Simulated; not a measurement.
The calculation used an electronic-structure code, DFT PBE, scalar-relativistic, plane waves, PAW. Settings: cutoff 420 eV, Γ-centred meshes spaced at most about 0.3 Å⁻¹, and about 0.25 Å⁻¹ or finer for metals (2π included), Gaussian smearing. Spin is collinear in cells that carry moments; the others ran without spin or lost their moments.

All energies are static (0 K, no zero-point motion).

Task: Which of these relaxed structures of Mn3AlN4 is the lowest in energy?
A.
(opposed, unequal moments (Mn +1.9, Mn -2.3 μB))
```xyz
8
Lattice="-2.1971 2.1971 4.3441 2.1971 -2.1971 4.3441 2.1971 2.1971 -4.3441" Properties=species:S:1:pos:R:3 pbc="T T T"
Al    0.0000    0.0000    0.0000
Mn    2.1971    0.0000    2.1721
Mn    0.0000    2.1971    2.1721
Mn    0.0000    0.0000    4.3441
N     1.1157   -1.1157    5.4410
N    -1.1157    1.1157    5.4410
N     1.0815    1.0815   -1.0969
N     1.1157    1.1157    3.2472
```

B.
(parallel moments up to 2.6 μB)
```xyz
8
Lattice="-2.0572 2.0572 4.1038 2.0572 -2.0572 4.1038 2.0572 2.0572 -4.1038" Properties=species:S:1:pos:R:3 pbc="T T T"
Al    0.0000    0.0000    0.0000
Mn    0.0000    2.0572    2.0519
Mn    2.0572    0.0000    2.0519
Mn    0.0000    0.0000    4.1038
N     2.0572    0.0000    0.0000
N     0.0000    2.0572    0.0000
N     0.0000    0.0000    6.2114
N     0.0000    0.0000    1.9963
```

C.
(no moments)
```xyz
8
Lattice="-2.1529 2.1529 4.2901 2.1529 -2.1529 4.2901 2.1529 2.1529 -4.2901" Properties=species:S:1:pos:R:3 pbc="T T T"
Mn    2.1529    0.0000    2.1451
Mn    0.0000    2.1529    2.1451
Mn    0.0000    0.0000    4.2901
Al    0.0000    0.0000    0.0000
N     1.0572   -1.0572    5.3858
N    -1.0572    1.0572    5.3858
N     1.0957    1.0957   -1.0957
N     1.0572    1.0572    3.1944
```

Result: A. The next of these, B, lies 32 meV/atom higher. Forms: A I-42m; B I4/mmm; C I-42m. Counting N atoms around Al and Mn (those within 1.25 times the shortest such distance or 1.15 times the sum of covalent radii, 1.27 where that leaves under three): A has Mn 4, Al 4; B has Mn 6, Al 6; C has Mn 4, Al 4. All come from invented guesses.

Another magnetic order may lie lower. Cells relaxed within their symmetry can be saddle points. Some candidate types were left out of the draw beforehand, so a known form may be missing.
